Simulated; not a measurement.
**A decomposition energy, worked out: Mg3Zn2O5**

All numbers below come from DFT PBE, scalar-relativistic, plane waves, PAW. Settings: cutoff 420 eV, Γ-centred meshes spaced at most about 0.3 Å⁻¹ (2π included), Gaussian smearing. No spin polarisation.

The zero of energy is the elements' standard structures at the same level (O₂ as a molecule); no fitted shifts are applied.

Temperature and zero-point effects are left out.

A trial structure of Mg3Zn2O5 (reached from: Mg and Zn ordered on rock salt sites; relaxed: space group I4/mmm (No. 139), a = 3.031 Å, c = 21.441 Å) has a formation energy of -2.120 eV/atom. At its composition the lowest mixture among the elements and 18 reference phases computed alike (known compounds that weren't computed, and may change it: Mg21Zn25, Mg4Zn7) consists of these:

| phase | source | ΔE_f (eV/atom) |
| --- | --- | --- |
| MgO (Fm-3m) | Materials Project | -2.685 |
| ZnO (P6_3mc) | COD | -1.424 |

Question: Write the balanced decomposition and find its energy per atom, per formula unit and per mole of formula units.

Answer: Balancing Mg, Zn and O gives Mg3Zn2O5 → 3 MgO + 2 ZnO. The left side holds 10 atoms, and the products take 6/10 (MgO) and 4/10 (ZnO) of them. The mixture therefore lies at 6/10 × (-2.685) + 4/10 × (-1.424) = -2.181 eV/atom. The reaction energy is -2.181 − (-2.120) = -0.061 eV/atom. Times 10 atoms that is -0.610 eV per Mg3Zn2O5, and times 96.485 it is -59 kJ per mole of Mg3Zn2O5. Decomposition is downhill, so the trial structure is unstable against this mixture.
